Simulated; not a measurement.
## A trial form of GeIrPt6

The calculation used DFT PBE, scalar-relativistic, plane waves, PAW. Cutoff 420 eV, Gaussian smearing, Γ-centred meshes. Cell and atoms relax first on a coarse mesh, the cell is then made exact in the group found at 0.06 to 0.08 Å, and last on a converged mesh; the steps can't lower the symmetry of their start. A test start found moments, so the last steps have collinear spin.

The guess for GeIrPt6 was proposed by analogy with related compounds (P4/mmm, No. 123). Its size is a guess.

```cif
data_structure
_symmetry_space_group_name_H-M 'P 1'
_symmetry_Int_Tables_number 1
_cell_length_a 3.9580
_cell_length_b 3.9580
_cell_length_c 7.9160
_cell_angle_alpha 90.000
_cell_angle_beta 90.000
_cell_angle_gamma 90.000
_cell_volume 124.01
loop_
_atom_site_label
_atom_site_type_symbol
_atom_site_fract_x
_atom_site_fract_y
_atom_site_fract_z
_atom_site_occupancy
Ge1 Ge 0.00000 0.00000 0.00000 1
Ir1 Ir 0.00000 0.00000 0.50000 1
Pt1 Pt 0.50000 0.50000 0.00000 1
Pt2 Pt 0.50000 0.50000 0.50000 1
Pt3 Pt 0.00000 0.50000 0.75000 1
Pt4 Pt 0.50000 0.00000 0.75000 1
Pt5 Pt 0.00000 0.50000 0.25000 1
Pt6 Pt 0.50000 0.00000 0.25000 1
```

Energies over the elements count from the elements' standard structures at the same level, with no fitted energy shifts.

**Question.** Where does the relaxation end?

**Answer.** The symmetry stays P4/mmm (No. 123). The volume per atom stays near 15.5 Å³. The shortest distance goes from 2.80 Å (Ge–Pt, Ir–Pt and Pt–Pt) to 2.78 Å (Ge–Pt and Pt–Pt). Conventional cell: a = 3.978 Å, c = 7.823 Å. Ge has 12 Pt at 2.78–2.81 Å; around Ir lie 12 Pt at 2.80–2.81 Å; around Pt on a site of symmetry 4/mmm lie 8 Pt at 2.78 Å and 4 Ge at 2.81 Å; Pt on a second site of symmetry 4/mmm is surrounded by 8 Pt at 2.80 Å and 4 Ir at 2.81 Å; Pt on a site of symmetry 2mm is surrounded by 2 Ge at 2.78 Å, 8 Pt at 2.78–2.81 Å and 2 Ir at 2.80 Å.

```
CELL_PARAMETERS angstrom
3.97830 0.00000 0.00000
0.00000 3.97830 0.00000
0.00000 0.00000 7.82338
ATOMIC_POSITIONS crystal
Ge 0.00000 0.00000 0.00000
Ir 0.00000 0.00000 0.50000
Pt 0.50000 0.50000 0.00000
Pt 0.50000 0.50000 0.50000
Pt 0.00000 0.50000 0.75171
Pt 0.50000 0.00000 0.75171
Pt 0.00000 0.50000 0.24829
Pt 0.50000 0.00000 0.24829
```

**Question.** Give its energy and gap.

**Answer.**

* Energy over the elements: 0.00 eV/atom
* Gap on the 8×8×4 mesh of the 8-atom cell: 0 eV (a metal)
* Net moment per atom: 0.00 μB
* Moment by site: all under 0.1 μB

The formation energy is too near zero to say whether this cell lies below the elements.

The last run used collinear spin and Gaussian smearing of 0.10 eV. The k mesh leaves some 4 meV/atom of noise in the energy of each metallic cell. These runs have no spin–orbit coupling, which can matter for Ir and Pt. Symmetry constrained the relaxation, so the result can be a saddle point. Another cell of the same search, in Fm-3m, lies 90 meV/atom lower, so this cell isn't the stable form at this level. Site moments count only spheres around the atoms; the net moment includes the space between them.

Wall-clock times with 8 atoms in the input, where recorded: PBE single point, 31 s; PBE cell relaxation (3 runs), 27 s to 8.7 min each. They ran on one thread of Arm Neoverse V1. Launch command: `dft run input.yaml --threads 1 --pin off --max-ram 2560MiB --backend cpu --events-out ev --progress --plain --runs-dir out`. Each time covers all that its run computed. The hosts were shared, so the times are rough. The program was a development build.
